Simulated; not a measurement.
Wanted: the native input for a run.

| Property | Result |
| --- | --- |
| Task | relaxation of cell and atoms |
| Functional | PBE |
| Potentials or basis | built-in PAW |
| Cutoff | 420 eV (not typed: the program's choice for these potentials) |
| k mesh | 8 × 8 × 8 |
| Occupations | fermi-dirac, width 0.05 eV |
| Spin | no spin polarisation |

TiTe:

```
CELL_PARAMETERS angstrom
0.00000 3.05007 3.05007
3.05007 0.00000 3.05007
3.05007 3.05007 0.00000
ATOMIC_POSITIONS crystal
Ti 0.50000 0.50000 0.50000
Te 0.00000 0.00000 0.00000
```

The cell comes from a database or a generator and needn't be the stable form of this composition.

These files were run (other wordings do the same):

input.yaml

```yaml
crystal:
  lattice:
    - [0.0, 3.05006681, 3.05006681]
    - [3.05006681, 0.0, 3.05006681]
    - [3.05006681, 3.05006681, 0.0]
  atoms:
    - { symbol: Ti, position: [0.5, 0.5, 0.5] }
    - { symbol: Te, position: [0.0, 0.0, 0.0] }
hamiltonian:
  xc: pbe
  pseudopotentials: { kind: paw }
kpoints:
  mp_grid: { grid: [8, 8, 8] }
scf:
  occupations: { method: fermi_dirac, width: 0.05 }
output:
  forces: true
  stress: true
  eigenvalues: true
  write_density: true
  write_potential: true
  elf: true
  volumetric_format: npy
relax:
  f_tol: 0.01
  max_steps: 40
  cell: { stress_tol: 0.05 }
```

Potentials or basis: built-in PAW.

Launch:

```bash
$ dft run input.yaml --threads 2 --pin off --max-ram 5632MiB --backend cpu --events-out ev --progress --plain --runs-dir out
```

It gave:

```json
{
 "Relaxed volume": "22.57 Å³/atom",
 "Relaxed cell": "a = 3.997 Å, b = 3.997 Å, c = 3.997 Å, α = 60.00°, β = 60.00°, γ = 60.00°",
 "Space group after relaxing (to 0.05 Å)": "Fm-3m (No. 225)",
 "Energy gained by relaxing": "239.1 meV/atom",
 "Ionic steps": "6",
 "Pressure after relaxing": "0.0 GPa",
 "Band gap on the k mesh": "none (metal or under the smearing width)"
}
```

Caveat: the volume moved by over 15 %; the plane-wave basis is chosen anew once the cell has moved, so the energies of steps on either side of that aren't comparable.

It took 7 s on 2 threads of Intel(R) Xeon(R) Platinum 8259CL CPU @ 2.50GHz (Skylake/Cascade Lake), with other jobs on the host, peak memory 0.43 GiB.
